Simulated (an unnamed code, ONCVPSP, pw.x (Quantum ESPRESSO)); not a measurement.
## Equation-of-state test of one ONCV potential (rubidium (Rb))

Rb, optimised norm-conserving Vanderbilt (ONCV), made with ONCVPSP 4.0.1.1 (patched build) (PBE, scalar-relativistic). Core [Ar] 3d10, reference 4s2 4p6 5p1. Waves: 4s: rc 2.25 bohr, ncon 4, nbas 7, qcut 5.2 1/bohr, 2 projectors, debl 3.8 Ha; 4p+5p: rc 3.00 bohr, ncon 4, nbas 8, qcut 3.8 1/bohr, 2 projectors; d scattering state at 0.03 Ha: rc 3.10 bohr, ncon 4, nbas 8, qcut 3.7 1/bohr, 2 projectors, debl 1 Ha. Local part: polynomial inside 1.80 bohr (lpopt 5, dvloc0 0 Ha). Core correction: Teter function, fcfact 4.75, rcfact 1.32.

Crystal test: diamond Rb in pw.x 7.5, no spin, 8³ k-points, Fermi–Dirac smearing 0.01 Ry, cutoffs 50/200 Ry. The reference is all-electron LAPW (unnamed code) with the same functional, mesh and smearing; V0 and B0 come from Birch–Murnaghan fits to the pressures at five volumes. Errors are pseudo minus all-electron; Δ is the rms difference of the E(V) curves that follow from these fits, minima aligned, over ±6 % about the mean V0. Mesh and smearing are coarse, so the numbers serve the comparison and aren't converged zero-temperature values; the lattice is a test structure that the element need not adopt.

```json
{"V (Å³/atom)": "134.625", "P all-electron (GPa)": "0.05", "P pseudo (GPa)": "0.05"}
{"V (Å³/atom)": "138.168", "P all-electron (GPa)": "0.02", "P pseudo (GPa)": "0.02"}
{"V (Å³/atom)": "141.711", "P all-electron (GPa)": "-0.00", "P pseudo (GPa)": "-0.00"}
{"V (Å³/atom)": "145.254", "P all-electron (GPa)": "-0.02", "P pseudo (GPa)": "-0.03"}
{"V (Å³/atom)": "148.797", "P all-electron (GPa)": "-0.04", "P pseudo (GPa)": "-0.05"}
```

All-electron: a0 = 10.418 Å (V0 = 141.33 Å³/atom), B0 = 0.9 GPa.

Pseudopotential: mean pressure error (GPa): -0.00; a0 (Å): 10.412; a0 error (%): -0.06; B0 error (%): +0.2; Δ (meV/atom): 0.1.

**Question.** At the middle volume, how do free energy and pressure move when the wave cutoff is lowered (ecutrho kept at four times it)?

**Answer.**

| cutoff (Ry) | shift of F (meV/atom) | shift of P (GPa) |
| --- | --- | --- |
| 22 | +11.4 | -0.09 |
| 30 | +1.4 | -0.00 |
| 40 | +0.8 | -0.00 |

The run at the middle volume (29 k-points, 9 iterations) took about 3.3 min on one core of a shared host (Neoverse-N1, 64 threads, 124 GiB, load 53).
